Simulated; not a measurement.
Relaxed free-standing sheet of CaF2 (a trial structure of the 1T type):

```yaml
crystal:
  lattice:
    - [3.59214, 0.00000, 0.00000]
    - [-1.79607, 3.11089, 0.00000]
    - [0.00000, 0.00000, 32.00000]
  periodic: [true, true, false]
  atoms:
    - { symbol: Ca, position: [0.00000, 0.00000, 0.50000] }
    - { symbol: F, position: [0.33333, 0.66667, 0.53008] }
    - { symbol: F, position: [0.66667, 0.33333, 0.46992] }
```

Computed with DFT PBE+D3(BJ), scalar-relativistic, plane waves, PAW. Settings: cutoff 420 eV, Γ-centred mesh 6×6×1 on the computed 3-atom cell, Gaussian smearing of 0.02 eV; no spin polarisation. No periodic images along c.

```json
{"Band gap on the sampled k points": "7.13 eV", "Least direct gap": "7.30 eV", "Ionisation potential from the Kohn-Sham band edge": "8.84 eV", "Electron affinity from the Kohn-Sham band edge": "1.71 eV", "Bader charges (e)": "Ca1 1.65, F2 -0.83, F3 -0.83"}
```

Path Γ–M–K–Γ, 16 steps a segment, one row in 2; levels in eV from the Fermi level, bands counted among those of the PAW valence electrons:

```tsv
k (1/Å)	point	band 10	band 11	band 12	band 13	band 14	band 15
0.000	Γ	-3.75	-3.74	-3.74	3.57	4.60	5.42
0.126		-3.77	-3.75	-3.73	3.65	4.64	5.48
0.253		-3.86	-3.78	-3.68	3.87	4.77	5.66
0.379		-3.95	-3.84	-3.63	4.21	4.96	5.62
0.505		-4.00	-3.90	-3.59	4.60	5.13	5.68
0.631		-3.98	-3.98	-3.58	4.98	5.18	5.94
0.757		-4.05	-3.92	-3.61	5.12	5.30	6.28
0.884		-4.13	-3.85	-3.67	5.11	5.44	6.64
1.010	M	-4.17	-3.81	-3.71	5.10	5.47	6.73
1.083		-4.18	-3.81	-3.71	5.11	5.47	6.69
1.156		-4.23	-3.80	-3.71	5.15	5.48	6.58
1.228		-4.17	-3.80	-3.72	5.21	5.48	6.43
1.301		-4.11	-3.80	-3.74	5.29	5.48	6.27
1.374		-4.04	-3.80	-3.76	5.38	5.49	6.12
1.447		-3.98	-3.81	-3.78	5.45	5.53	5.98
1.520		-3.92	-3.82	-3.81	5.46	5.63	5.85
1.593	K	-3.87	-3.84	-3.84	5.47	5.74	5.74
1.739		-3.94	-3.88	-3.73	5.46	5.55	5.93
1.884		-4.00	-3.93	-3.64	5.40	5.41	6.06
2.030		-4.01	-3.98	-3.58	5.21	5.31	6.11
2.176		-4.00	-3.96	-3.57	4.84	5.22	5.89
2.322		-3.98	-3.88	-3.60	4.38	5.06	5.66
2.467		-3.88	-3.81	-3.66	3.96	4.82	5.66
2.613		-3.78	-3.76	-3.72	3.67	4.66	5.50
2.759	Γ	-3.75	-3.74	-3.74	3.57	4.60	5.42
```

Cost: 1 run of about 0.49 core-minutes, on Arm Neoverse V1 (shared hosts).